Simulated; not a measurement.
All numbers below come from DFT PBE, scalar-relativistic, plane waves, PAW. Several structures of Ca2Bi from a search were relaxed, and the powder pattern of one of them was computed from 10° to 70° in 2θ (λ = 1.5406 Å).

Cu Kα1 powder pattern (kinematic, no thermal factors).
2θ (°) (relative intensity): 20.31 (100), 23.49 (17), 33.46 (88), 39.45 (57), 41.29 (6), 48.05 (16), 52.67 (25), 54.15 (9), 59.81 (33), 63.85 (19)

Question: Which structure gives it?
A.

```
Ca Bi
1.0
     4.84686    0.00000    0.00000
     0.00000    4.84686    0.00000
     0.00000    0.00000    8.59378
Ca Bi
4 2
Direct
  0.00000 0.00000 0.00000
  0.50000 0.50000 0.00000
  0.00000 0.50000 0.35455
  0.50000 0.00000 0.64545
  0.00000 0.50000 0.73502
  0.50000 0.00000 0.26498
```

B.

```
Ca Bi
1.0
     2.86660   -4.83130    0.00000
     2.86660    4.83130    0.00000
     0.00000    0.00000    7.03314
Ca Bi
4 2
Direct
  0.16495 0.83505 0.25000
  0.83505 0.16495 0.75000
  0.50000 0.50000 0.50000
  0.50000 0.50000 0.00000
  0.82888 0.17112 0.25000
  0.17112 0.82888 0.75000
```

C.

```
Ca Bi
1.0
     0.00000    3.78432    3.78432
     3.78432    0.00000    3.78432
     3.78432    3.78432    0.00000
Ca Bi
2 1
Cartesian
  5.6765 5.6765 5.6765
  1.8922 1.8922 1.8922
  3.7843 3.7843 3.7843
```

Answer: C. Its strongest line, at 2θ = 20.31°, has d = λ/(2 sin θ) = 4.370 Å and is the (1 1 1) reflection of the conventional Fm-3m cell with a = 7.569 Å. The others have their strongest lines at 21.0° (P4/nmm); 22.0° (Cmcm). In energy it lies 26 meV/atom above the lowest of those shown.

These are computed cells and needn't be stable.

Run times: 3 of the runs behind this (PBE cell relaxation; inputs of 3 to 6 atoms) took 49 to 93 s of wall time each, on one thread of Intel Xeon Platinum 8175M (Skylake/Cascade Lake). Launch command: `dft run input.yaml --threads 1 --pin off --max-ram 2560MiB --backend cpu --events-out ev --progress --plain --runs-dir out`. The hosts were shared with other jobs. The program was a development build.
